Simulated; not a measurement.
Theory: DFT PBE, scalar-relativistic, plane waves, PAW. Settings: cutoff 420 eV, Γ-centred meshes spaced at most about 0.3 Å⁻¹, and about 0.25 Å⁻¹ or finer for metals (2π included), Gaussian smearing. No spin polarisation.

All energies are static (0 K, no zero-point motion).

Compare these two cells of Ge₂Sb₂Se, each relaxed at this level.

A.

Space group Cmmm (No. 65). a = 3.786 Å, b = 18.866 Å, c = 3.388 Å, α = 90.00°, β = 90.00°, γ = 90.00°
```json
{"atom": "Ge", "site": "4j", "symmetry": "m2m", "x": "0.0000", "y": "0.4206", "z": "0.5000"}
{"atom": "Sb", "site": "4i", "symmetry": "m2m", "x": "0.0000", "y": "0.1899", "z": "0.0000"}
{"atom": "Se", "site": "2a", "symmetry": "mmm", "x": "0.0000", "y": "0.0000", "z": "0.0000"}
```

B.

Space group P-3m1 (No. 164). a = 4.013 Å, b = 4.013 Å, c = 8.899 Å, α = 90.00°, β = 90.00°, γ = 120.00°
```
atom  site  symmetry       x       y       z
  Ge    2d       3m.  0.3333  0.6667  0.3121
  Sb    2d       3m.  0.3333  0.6667  0.8818
  Se    1b      -3m.  0.0000  0.0000  0.5000
```

Question: Which would you expect to be lower, and how large is the difference?

Answer: B is lower, by 122 meV/atom. A has space group Cmmm (No. 65), 24.2 Å³/atom and no gap on its mesh; B has space group P-3m1 (No. 164), 24.8 Å³/atom and no gap. Counting Ge or Sb atoms around Se (for each partner element, those within 1.25 times its shortest distance or 1.15 times the sum of covalent radii, where it is the nearest in units of that sum or under 1.3; the shortest distance is added where it exceeds 1.18 times the sum of covalent radii), A has Se 8 from 2.9 Å and B has Se 6 from 2.9 Å. A holds Sb–Sb chains (shortest 2.96 Å); in B the shortest Sb–Sb distance is 3.13 Å, near bonding range too. Even the lower one lies +0.10 eV/atom against the reference forms of the elements (uncorrected), so neither is stable at this level. Both come from invented guesses.

Spin–orbit coupling, which can matter for Sb, is left out. The zero gap of P-3m1 may come from the functional, which often closes small gaps. Cells relaxed within their symmetry can be saddle points.
